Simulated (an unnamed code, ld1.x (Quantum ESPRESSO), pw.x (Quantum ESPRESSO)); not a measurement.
From atom to crystal: TM potential for chromium

```
Element                 : chromium
Generator               : ld1.x (Quantum ESPRESSO) 7.5
Type                    : norm-conserving Troullier–Martins (Kleinman–Bylander form)
Functional              : PBE
Relativity              : scalar-relativistic
Frozen core             : [Ar]
Valence charge          : 6
Reference configuration : 3d5 4s1 4p0
Partial waves           : 4s (bound): rc 3.05 bohr; 4p (bound, empty): rc 3.15 bohr; 3d (bound): rc 1.85 bohr
Local potential         : all-electron potential smoothed inside 2.02 bohr (lloc = -1)
Core correction         : Bessel-smoothed model core inside 1.30 bohr
```

Crystal test: fcc Cr in pw.x 7.5, no spin, 15³ k-points, Fermi–Dirac smearing 0.01 Ry, cutoffs 110/440 Ry. The reference is all-electron LAPW (unnamed code) with the same functional, mesh and smearing; V0 and B0 come from Birch–Murnaghan fits to the pressures at five volumes. Errors are pseudo minus all-electron; Δ is the rms difference of the E(V) curves that follow from these fits, minima aligned, over ±6 % about the mean V0. Mesh and smearing are coarse, so the numbers serve the comparison and aren't converged zero-temperature values; the lattice is a test structure that the element need not adopt. Spin polarisation and strong correlation are left out, which matters for this element.

All-electron: a0 = 3.626 Å (V0 = 11.92 Å³/atom), B0 = 234.3 GPa.

Q: How far does the potential miss the all-electron equation of state?

A: mean pressure error (GPa): -1.97; a0 (Å): 3.616; a0 error (%): -0.29; B0 error (%): -3.1; Δ (meV/atom): 5.4. The largest radius (3.15 bohr) exceeds half the bond length (2.42 bohr), so the spheres overlap, which is one possible source of error among others. Atomic configuration tests: 1 of 7 tests not solved or not reliable. The logarithmic derivative shows an extra or strongly shifted pseudo pole above the reference energy (s near 0.77 Ry).

```csv
V (Å³/atom),P all-electron (GPa),P pseudo (GPa)
11.350,12.72,9.93
11.648,5.67,3.35
11.947,-0.53,-2.44
12.246,-5.97,-7.54
12.544,-10.76,-12.02
```

Q: At the middle volume, how do free energy and pressure move when the wave cutoff is lowered (ecutrho kept at four times it)?

A:

```tsv
cutoff (Ry)	shift of F (meV/atom)	shift of P (GPa)
50	+1933.4	-138.84
66	+105.0	-13.06
88	+3.0	+0.24
```

The run at the middle volume (120 k-points, 7 iterations) took about 19 s on one core of a shared host (Neoverse-V2, 96 threads, 742 GiB, load 43).
